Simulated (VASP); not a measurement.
# CaS (rocksalt): one PBE single-point calculation in two programs

```
Ca S
1.0
     0.00000    2.84795    2.84795
     2.84795    0.00000    2.84795
     2.84795    2.84795    0.00000
Ca S
1 1
Direct
  0.00000 0.00000 0.00000
  0.50000 0.50000 0.50000
```

The two codes use different PAW datasets and cutoffs. VASP's cell holds 16 valence electrons and the unnamed code's 16. The unnamed code's stress includes a Pulay correction; VASP's doesn't. The unnamed code solved a whole band path, VASP its corner points and band edges.

Cutoffs: 520 eV in VASP, 420 eV in the unnamed code. k meshes: 8×8×8 and 8×8×8.

|  | VASP | unnamed code |
| --- | --- | --- |
| gap between bands v and c | 2.36 eV | 2.36 eV |
| least direct gap | 3.16 eV | 3.17 eV |
| pressure | 0.6 GPa | 0.5 GPa |

Band v is the last that the valence electrons fill when counted band by band, and c is the next. Levels in eV from the top of v, the unnamed code:

```csv
point,v−1,v,c,c+1
Γ,0.00,0.00,4.15,4.16
X,-0.81,-0.81,2.36,5.59
W,-1.78,-1.54,4.82,4.82
K,-1.86,-1.02,3.68,6.30
L,-1.15,-1.15,5.21,6.06
```

VASP:

| point | v−1 | v | c | c+1 |
| --- | --- | --- | --- | --- |
| Γ | 0.00 | 0.00 | 4.14 | 4.16 |
| X | -0.81 | -0.81 | 2.36 | 5.60 |
| W | -1.78 | -1.55 | 4.83 | 4.83 |
| K | -1.87 | -1.02 | 3.68 | 6.30 |
| L | -1.16 | -1.16 | 5.22 | 6.06 |
